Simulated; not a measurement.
**NiPtF6: from the start to rest**

The start is NiPtF6, a strained cell with displaced atoms. Where does it settle when we relax the atoms in a fixed cell, and what is it like there?

Computed, not measured: unnamed code, DFT, PBE, with U_eff = 4.78 eV on Ni d, collinear spin, plane waves, PAW.

**1. The system as given**

Cell: a = 4.845 Å, b = 4.868 Å, c = 5.364 Å, α = 60.74°, β = 117.25°, γ = 123.92°. First neighbours, in Å: Ni1: 6 F at 1.78 to 2.03; F2: 1 Ni at 1.81, 1 Pt at 1.97; F3: 1 Pt at 1.88, 1 Ni at 1.92; F4: 1 Pt at 1.94, 1 Ni at 2.03; F5: 1 Pt at 1.59, 1 Ni at 1.98; F6: 1 Pt at 1.83, 1 Ni at 2.03; F7: 1 Ni at 1.78, 1 Pt at 1.96; Pt8: 6 F at 1.59 to 1.97.

Its coordinates follow in the input file.

It starts from an earlier solution of the starting cell (checkpoint.read).

**2. Relaxing**

The input, input.yaml:

```yaml
crystal:
  lattice:
    - [4.842274, -0.17296, 0.03624]
    - [-2.570925, 4.132938, 0.053905]
    - [-2.437546, 1.512225, 4.532566]
  atoms:
    - { symbol: Ni, position: [0.501943, 0.491894, 0.489821] }
    - { symbol: F, position: [0.221489, 0.120225, 0.722226] }
    - { symbol: F, position: [0.870459, 0.357459, 0.747652] }
    - { symbol: F, position: [0.596492, 0.751402, 0.743252] }
    - { symbol: F, position: [0.809031, 0.903522, 0.239539] }
    - { symbol: F, position: [0.099202, 0.617818, 0.253482] }
    - { symbol: F, position: [0.397877, 0.233742, 0.284817] }
    - { symbol: Pt, position: [0.994963, 0.989915, 0.013245] }
kpoints:
  mp_grid: { grid: [5, 5, 4], shift: [0.0, 0.5, 0.0] }
magnetization:
  spin_polarized: true
scf:
  occupations: { method: cold, width: 0.0911 }
  lower_state_search: "off"
hamiltonian:
  pseudopotentials: { kind: paw }
  xc: pbe
  hubbard:
    projectors: all-electron-ortho-atomic
    sites: [{ species: Ni, l: d, u_eff: 4.78 }]
basis:
  ecutwfc: 420
  fft_grid_basis: typed
relax:
  max_steps: 80
  f_tol: 0.03
output:
  forces: true
  stress: true
  eigenvalues: true
  bader: false
  populations: true
  elf: true
  write_potential: true
  volumetric_format: npy
  dos:
    e_range: [-12, 8]
    de: 0.05
    projected: { site_lists: { F: [F], Ni: [Ni], Pt: [Pt] } }
checkpoint:
  read: saved_state
```

Launch:

```
$ dft run input.yaml --threads 2 --pin off --max-ram 4096MiB --backend cpu --events-out ev --progress --plain --runs-dir out
```

**Question.** What will these runs give? Wanted: moves; energy gained; largest move; pressure left in the fixed cell; gap; least direct gap; net moment; largest moment.

The runs gave:

| quantity | value |
| --- | --- |
| moves | 3 |
| energy gained | 451.1 meV/atom |
| largest move | 0.37 Å (F5) |
| space group (0.01 Å), before / after | P1 / P-1 |
| pressure left in the fixed cell | 9.7 GPa |
| gap (mesh) | 2.21 eV, between the spins |
| least direct gap | 2.34 eV |
| net moment | 2.00 μB per cell |
| largest moment | 1.71 μB on Ni (sphere) |

In the fixed cell the largest move of an atom is 0.37 Å; the energy fell by 451.1 meV per atom. The fixed cell still holds a mean pressure of 9.7 GPa, so it would expand if let free. Within 0.01 Å the space group went from P1 to P-1. The levels show a gap of 2.21 eV, with the least direct gap at 2.34 eV; within 0.7 eV of the edges the states project mainly on Pt d (50 %) and F p (45 %) below and Pt d (52 %) and F p (38 %) above. The run has no spin-orbit coupling, which matters for the gap with elements this heavy. The one magnetic atom, Ni, carries 1.71 μB, and a cell this small cannot hold opposed moments.

Limits of this run: one start, so the state may not be the lowest; gaps of Fe, Co and Ni magnets can come out low on these datasets; the SCF threshold is loose for a stress.

Cost: the run behind this (8 atoms in its input) took 3.3 min of wall time on 2 threads (processor not recorded). The program was a development build.
